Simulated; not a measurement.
**Which of these structures of GaSb lies lowest?**

Computed with DFT, PBE, all-electron LAPW, scalar-relativistic.

Each cell is taken as listed (from a database or a relaxation; residual pressures are under 0.6 GPa and forces under 0.08 eV/Å), on meshes of about 0.2 Å⁻¹ spacing; energies are extrapolated to zero smearing, with no zero-point or thermal terms. Other structures, the observed one among them, may be missing from this set and lie lower. No run is spin-polarised.

No spin–orbit coupling, which matters for the heavy atoms here.

**Question.** Order the structures by energy per atom, lowest first, and give the differences.
A.
```
Ga Sb
1.0
     0.00000    3.10806    3.10806
     3.10806    0.00000    3.10806
     3.10806    3.10806    0.00000
Ga Sb
1 1
Direct
  0.00000 0.00000 0.00000
  0.25000 0.25000 0.25000
```
(zincblende type, relaxed by us; 9×9×9 mesh on the primitive cell, smearing 0.08 eV, P = 0.0 GPa)
B.
```
Ga Sb
1.0
     4.37907    0.00000    0.00000
    -2.18954    3.79239    0.00000
     0.00000    0.00000    7.21965
Ga Sb
2 2
Direct
  0.33333 0.66667 0.00098
  0.66667 0.33333 0.50098
  0.33333 0.66667 0.37502
  0.66667 0.33333 0.87502
```
(wurtzite type, relaxed by us; 10×10×5 mesh on the primitive cell, smearing 0.05 eV, P = 0.0 GPa)

**Answer.** A (0 meV/atom), B (12 meV/atom).

Time and hardware: of two timed runs behind this (inputs of 2 to 4 atoms), the shorter needed 29 s of wall time and the longer 3.3 min, on one thread of Arm Neoverse V1 (where recorded). Launch command of the longer: `dft run input.yaml --threads 1 --pin off --max-ram 3072MiB --backend cpu --events-out ev --progress --plain --runs-dir out`. Some hosts were shared, so the times are rough. The program was a development build.
